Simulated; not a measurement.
Method: DFT PBE, scalar-relativistic, plane waves, PAW. All cells share a 420 eV cutoff and Γ-centred k meshes spaced at most about 0.3 Å⁻¹ (about 0.25 or finer for metals, 2π included). No spin polarisation.

These are static total energies at zero pressure.

Question: Which of these relaxed structures of Al3C2 is the lowest in energy?
1.

```xyz
5
Lattice="4.5476 -1.5281 0.0000 4.5476 1.5281 0.0000 -2.1724 0.0000 4.4880" Properties=species:S:1:pos:R:3 pbc="T T T"
Al    2.0470    0.0000    3.3999
Al    0.0262    0.0000    1.7046
Al    4.4752    0.0000    4.3121
C     3.3853    0.0000    0.8894
C     1.9913    0.0000    1.3232
```

2.

```xyz
5
Lattice="2.6016 -2.3478 0.0000 2.6016 2.3478 0.0000 -1.2471 0.0000 5.0437" Properties=species:S:1:pos:R:3 pbc="T T T"
Al    1.9781   -1.3387    2.5219
Al    2.4226    0.6909    4.4049
Al    1.5335    0.6909    0.6388
C     3.2690   -0.0216    1.3394
C     0.6871   -0.0216    3.7043
```

3.

```xyz
5
Lattice="2.5685 1.4829 2.5783 -2.5685 1.4829 2.5783 0.0000 -2.9659 2.5783" Properties=species:S:1:pos:R:3 pbc="T T T"
Al    0.7936   -1.3746    3.8674
Al    0.7936    1.3746    3.8674
Al   -1.5872    0.0000    3.8674
C     0.0000    0.0000    2.3071
C     0.0000    0.0000    5.4278
```

Answer: 2. The next of these, cell 3, lies 126 meV/atom higher. Forms: cell 2 C2; cell 3 R32; cell 1 Cm. Counting C atoms around Al (those within 1.25 times the shortest such distance or 1.15 times the sum of covalent radii; a slash parts the counts of unlike sites): cell 2 has Al 3/4; cell 3 has Al 4; cell 1 has Al 2/3/4. Cell 1 holds C–C pairs (shortest 1.46 Å) (bonds between like non-metal atoms; other contacts aren't counted). Origin: cell 1 and cell 3, invented; cell 2, invented, then shaken at random and relaxed again. The lowest form computed isn't among them: it has the anti-tetradymite type, space group R-3m (No. 166), 11.5 Å³/atom and lies 118 meV/atom below the best shown. Even the lowest of the cells shown lies +0.28 eV/atom against the elements.

In C2, R32, Cm an odd number of electrons in the primitive cell allows no gap without spin; a larger cell or a magnetic state could open one. Cells relaxed within their symmetry can be saddle points. Some structure types and database cells were kept out of the candidates from the start, so a known form may be missing.
